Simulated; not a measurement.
# What DFT gives for Cs2Zn2As3

```
Cs Zn As
1.0
     0.00000    4.55152    0.00000
     8.62952   -2.27576    0.00000
    -1.10010    2.27576  -10.26094
Cs Zn As
4 4 6
Direct
  0.26694 0.86979 0.33591
  0.73306 0.13021 0.66409
  0.39248 0.73675 0.95179
  0.60752 0.26325 0.04821
  0.03802 0.76172 0.68568
  0.96198 0.23828 0.31432
  0.41130 0.47370 0.65110
  0.58870 0.52630 0.34890
  0.07517 0.02567 0.87533
  0.92483 0.97433 0.12467
  0.15194 0.50662 0.20274
  0.84806 0.49338 0.79726
  0.38920 0.23654 0.45814
  0.61080 0.76346 0.54186
```

Level: LDA, no spin polarisation; 420 eV; 4×4×4 Γ-centred mesh; methfessel-paxton occupations (width 0.0852 eV); the program, fixed geometry.

Which atom feels the largest force, and which way?

The largest is on As9 (and as large on other atoms): 2.02 eV/Å, components (-1.17, 0.00, -1.65). It makes 20° with the line to a nearest neighbour, As10 at 2.66 Å, pointing towards it.

Is there a gap?

It is a metal, with about 13 states/eV a cell as the mean within 0.25 eV of the Fermi level, mostly As p (88 %).

Is it stable against the elements?

-0.02 eV an atom against the elements' usual phases (free molecules for gases, crystals otherwise, with no correction for O₂ or N₂), too near zero to call. Relaxing would lower it.

What does the stress say?

The pressure is -2.9 GPa (compression positive), so with the atoms held at these fractions the cell would first shrink; the forces are large, so a full relaxation may end otherwise. The principal stresses -4.4, -3.4, -0.9 GPa differ, so its shape would change too.

Describe some of the short contacts.

As–As at 2.66 Å: least valence density 0.39 e/Å³ and ELF 0.64 there. Zn–As at 2.69 Å: least valence density 0.29 e/Å³ and ELF 0.37 there. Cs–As at 3.28 Å: least valence density 0.14 e/Å³ and ELF 0.14 there. Both are smooth PAW fields, read partly inside the augmentation spheres.

Origin: a known structure type with other elements, at an estimated volume, so it need not be a known compound. Caveats: many states at the Fermi level without spin polarisation, so a magnetic state may lie lower; the k mesh is coarse if the cell is a metal; atoms or cell far from equilibrium.

The run behind this (14 atoms in its input) needed 4.5 min (wall time) on one thread (processor not recorded). The program was a development build.
